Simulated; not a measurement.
A relaxed cell of CaHBr is given with its symmetry left out. The cell was found from a structure generator's guess, not taken from experiment.

The calculation used DFT PBE+D3(BJ), scalar-relativistic, plane waves, PAW. Cutoff 420 eV, Γ-centred mesh, Gaussian smearing, no spin polarisation.

```
Ca H Br
1.0
     2.46304    1.42204    3.21828
    -2.46304    1.42204    3.21828
     0.00000   -2.84407    3.21828
Ca H Br
1 1 1
Direct
  0.79543 0.79543 0.79543
  0.02246 0.02246 0.02246
  0.49622 0.49622 0.49622
```

Energies over the elements count from the elements' standard structures at the same level (H₂ as a molecule), with no fitted energy shifts. The references include crystalline Br.

Question: Find its symmetry and describe it.

Answer: R3m (No. 160). Conventional cell: a = 4.926 Å, c = 9.655 Å. Ca has 1 H at 2.19 Å and 4 Br at 2.86–2.89 Å; H has 1 Ca at 2.19 Å, 3 Ca at 3.02 Å, 3 Br at 3.15 Å and 3 Br at 3.40 Å; Br is surrounded by 4 Ca at 2.86–2.89 Å, 3 H at 3.15 Å and 3 H at 3.40 Å.

Question: What is its formation energy per atom?

Answer: −1.122 eV/atom. A negative formation energy is needed for stability but isn't enough: competing phases decide.

Question: Is it a metal?

Answer: No, the gap on the 6×6×6 mesh is 3.15 eV.

Question: From what recipe could a structure generator have reached it?

Answer: One such recipe: close-packed anion layers stacked AB, next cell at C, with sites between them filled layer by layer (R3m, No. 160). Other recipes can lead to the same cell.

The last run used a 6×6×6 mesh for its 3-atom cell and Gaussian smearing of 0.02 eV. Kohn–Sham gaps at this level usually fall short of measured ones. With hydrogen, zero-point motion can shift formation energies by some tens of meV/atom. Symmetry constrained the relaxation, so the result can be a saddle point.

Wall times with 3 atoms in the input, where recorded: PBE+D3(BJ) single point, 4.3 s; PBE+D3(BJ) cell relaxation (2 runs), 9.4 to 67 s each. They ran on one thread of Arm Neoverse V2. Launch command: `dft run input.yaml --threads 1 --pin off --max-ram 2560MiB --backend cpu --events-out ev --progress --plain --runs-dir out`. Each time covers all that its run computed. The hosts were shared, so the times are rough. The program was a development build.
